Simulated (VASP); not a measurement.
## Nb2N: single point with PBE+D3(BJ)

The system is Nb2N, a slab with vacuum.

```
CELL_PARAMETERS angstrom
3.11986 0.00000 0.00000
-1.55993 2.70187 0.00000
0.00000 0.00000 30.00000
ATOMIC_POSITIONS crystal
Nb 0.33333 0.66667 0.53759
Nb 0.66667 0.33333 0.46241
N 0.00000 0.00000 0.50000
```

The cell was built by a generator and needn't be a form met in nature.

```yaml
Program: VASP 6.6.1
Task: single point
Functional: PBE
Dispersion: D3(BJ)
Potentials_or_basis: VASP PAW PBE potentials, release 64 (Nb_sv, N)
Cutoff: 520 eV
k_mesh: 15 × 15 × 1
Occupations: gaussian, width 0.1 eV
Spin: no spin polarisation
Dipole_correction: yes
Further_INCAR_settings: ALGO = Fast; EDIFF = 1e-06; NBANDS = 22
```

```
Largest force                   : 0.038 eV/Å
Band gap on the k mesh          : none (metal or under the smearing width)
Dispersion energy per atom      : -0.319 eV
Work function of the upper face : 4.65 eV
Work function of the lower face : 4.65 eV
```

Forces on the atoms (eV/Å):
```
Nb   0.000  0.000  0.038
Nb   0.000  0.000 -0.038
N    0.000  0.000  0.000
```

Levels at points of the mesh, in eV from the Fermi level:
| k point | band 12 | band 13 | band 14 | band 15 | band 16 | band 17 | band 18 | band 19 |
| --- | --- | --- | --- | --- | --- | --- | --- | --- |
| (0.00, 0.00, 0.00) | -6.45 | -1.62 | -0.89 | -0.89 | -0.63 | -0.61 | 1.02 | 1.02 |

Wall time 5.3 min on 1 thread of Intel(R) Xeon(R) Platinum 8488C (Sapphire Rapids), with other jobs on the host, peak memory 0.44 GiB.
